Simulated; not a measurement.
Computed with an electronic-structure code, DFT PBE, scalar-relativistic, plane waves, PAW. Settings: cutoff 420 eV, Γ-centred meshes spaced at most about 0.3 Å⁻¹, and about 0.25 Å⁻¹ or finer for metals (2π included), Gaussian smearing. No spin polarisation.

Each guess is relaxed in cell and atoms at zero pressure, on a coarse mesh first where it starts far from rest and then on a converged one. The steps can't lower the symmetry of the start, but it can rise. Energies are static (0 K, no zero-point motion).

Two unrelaxed guesses for Be₃Zn₂Te₅:

A.

```yaml
crystal:
  lattice:
    - [1.99294, 1.15063, 16.27230]
    - [-1.99294, 1.15063, 16.27230]
    - [0.00000, -2.30125, 16.27230]
  atoms:
    - { symbol: Be, position: [0.00000, 0.00000, 0.00000] }
    - { symbol: Be, position: [0.20000, 0.20000, 0.20000] }
    - { symbol: Be, position: [0.80000, 0.80000, 0.80000] }
    - { symbol: Zn, position: [0.40000, 0.40000, 0.40000] }
    - { symbol: Zn, position: [0.60000, 0.60000, 0.60000] }
    - { symbol: Te, position: [0.70000, 0.70000, 0.70000] }
    - { symbol: Te, position: [0.30000, 0.30000, 0.30000] }
    - { symbol: Te, position: [0.90000, 0.90000, 0.90000] }
    - { symbol: Te, position: [0.50000, 0.50000, 0.50000] }
    - { symbol: Te, position: [0.10000, 0.10000, 0.10000] }
```

B.

```yaml
crystal:
  lattice:
    - [-1.99294, 1.99294, 14.09222]
    - [1.99294, -1.99294, 14.09222]
    - [1.99294, 1.99294, -14.09222]
  atoms:
    - { symbol: Be, position: [0.80000, 0.80000, 0.00000] }
    - { symbol: Be, position: [0.00000, 0.00000, 0.00000] }
    - { symbol: Be, position: [0.20000, 0.20000, 0.00000] }
    - { symbol: Zn, position: [0.40000, 0.40000, 0.00000] }
    - { symbol: Zn, position: [0.60000, 0.60000, 0.00000] }
    - { symbol: Te, position: [0.90000, 0.90000, 0.00000] }
    - { symbol: Te, position: [0.50000, 0.50000, 0.00000] }
    - { symbol: Te, position: [0.10000, 0.10000, 0.00000] }
    - { symbol: Te, position: [0.70000, 0.70000, 0.00000] }
    - { symbol: Te, position: [0.30000, 0.30000, 0.00000] }
```

Problem. Where do they end, and which end is lower?

Solution. A ends lower, by 29 meV/atom. A: R-3m at 22.4 Å³/atom → R-3m at 21.1 Å³/atom; B: I4/mmm at 22.4 Å³/atom → I4/mmm at 21.4 Å³/atom. Counting Te atoms around Be and Zn (those within 1.25 times the shortest such distance or 1.15 times the sum of covalent radii, 1.27 where that leaves under three; the shortest distance is added where it exceeds 1.18 times the sum of covalent radii; a slash parts the counts of unlike sites), the end of A has Be 6, Zn 6 and the end of B has Be 6/6 from 2.8 Å, Zn 6. End of A. Conventional cell: a = 3.886 Å, c = 48.526 Å. Be on a site of symmetry -3m is surrounded by 6 Te at 2.69 Å; Zn has 6 Te at 2.86–2.90 Å; around Te on a site of symmetry 3m lie 3 Be at 2.69 Å and 3 Zn at 2.86 Å; 3 more sites not described. End of B. Conventional cell: a = 3.922 Å, c = 27.804 Å. Around Be on a site of symmetry 4mm lie 6 Te at 2.56–2.78 Å; Zn has 6 Te at 2.78–2.94 Å; around Te on a site of symmetry 4mm lie 1 Be at 2.67 Å, 4 Zn at 2.78 Å and 1 Be at 2.94 Å; 3 more sites not described.

Ends held by symmetry can be saddle points. The k mesh leaves some 4 meV/atom of noise in the energy of each metallic cell. Spin–orbit coupling, which can matter for Te, is left out.
